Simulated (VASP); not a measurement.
AgBr: single point with PBE

The system is AgBr, a slab with vacuum.

```
Ag Br
1.0
    -4.10825    0.00000    0.00000
    -2.05146    3.60189    0.00000
     0.00000    0.00000  -28.99079
Ag Br
5 5
Direct
  0.94689 0.92052 0.96803
  0.53467 0.63203 0.85636
  0.25103 0.28044 0.73487
  0.85360 0.01524 0.61590
  0.51542 0.72094 0.50337
  0.23332 0.27785 0.90717
  0.86345 0.01245 0.79516
  0.51827 0.66977 0.67611
  0.19034 0.40782 0.55899
  0.87564 0.03978 0.44496
```

The cell was built by a generator and needn't be a form met in nature.

```
Program                : VASP 6.6.1
Task                   : single point
Functional             : PBE
Potentials or basis    : VASP PAW PBE potentials, release 64 (Ag, Br)
Cutoff                 : 520 eV
k mesh                 : 4 × 4 × 1
Occupations            : gaussian, width 0.1 eV
Spin                   : no spin polarisation
Dipole correction      : no
Further INCAR settings : ALGO = Fast; EDIFF = 1e-07; NBANDS = 56
```

```json
{
 "Largest force": "0.938 eV/Å",
 "Band gap on the k mesh": "none (metal or under the smearing width)"
}
```

Forces in eV/Å, atoms in the order of the input:
```
Ag   0.022  0.018  0.228
Ag  -0.111 -0.016  0.532
Ag   0.083  0.143  0.089
Ag  -0.020  0.113 -0.007
Ag  -0.127  0.025  0.929
Br   0.072  0.007 -0.667
Br  -0.066 -0.027 -0.107
Br   0.010 -0.125 -0.073
Br   0.087 -0.098 -0.226
Br   0.050 -0.041 -0.696
```

Levels at points of the mesh, in eV from the Fermi level:
| k point | band 41 | band 42 | band 43 | band 44 | band 45 | band 46 | band 47 | band 48 | band 49 | band 50 |
| --- | --- | --- | --- | --- | --- | --- | --- | --- | --- | --- |
| (0.00, 0.00, 0.00) | -1.14 | -0.95 | -0.79 | -0.64 | 0.04 | 0.09 | 0.89 | 1.78 | 2.53 | 3.25 |
| (0.50, 0.00, 0.00) | -1.46 | -1.02 | -0.88 | -0.18 | -0.10 | 0.53 | 1.79 | 2.33 | 2.72 | 3.56 |
| (0.00, 0.50, 0.00) | -1.49 | -1.00 | -0.93 | -0.24 | -0.07 | 0.47 | 1.77 | 2.47 | 2.72 | 3.70 |
| (0.50, 0.50, 0.00) | -1.42 | -1.06 | -0.90 | -0.19 | -0.07 | 0.52 | 1.79 | 2.42 | 2.70 | 3.69 |

Wall time 7.8 min on 1 thread of AMD EPYC 9R45 96-Core Processor (Zen 5), on a shared host, peak memory 0.56 GiB.

Caveat: the k mesh is coarse (spacing up to 0.44 Å⁻¹), so the values aren't converged.
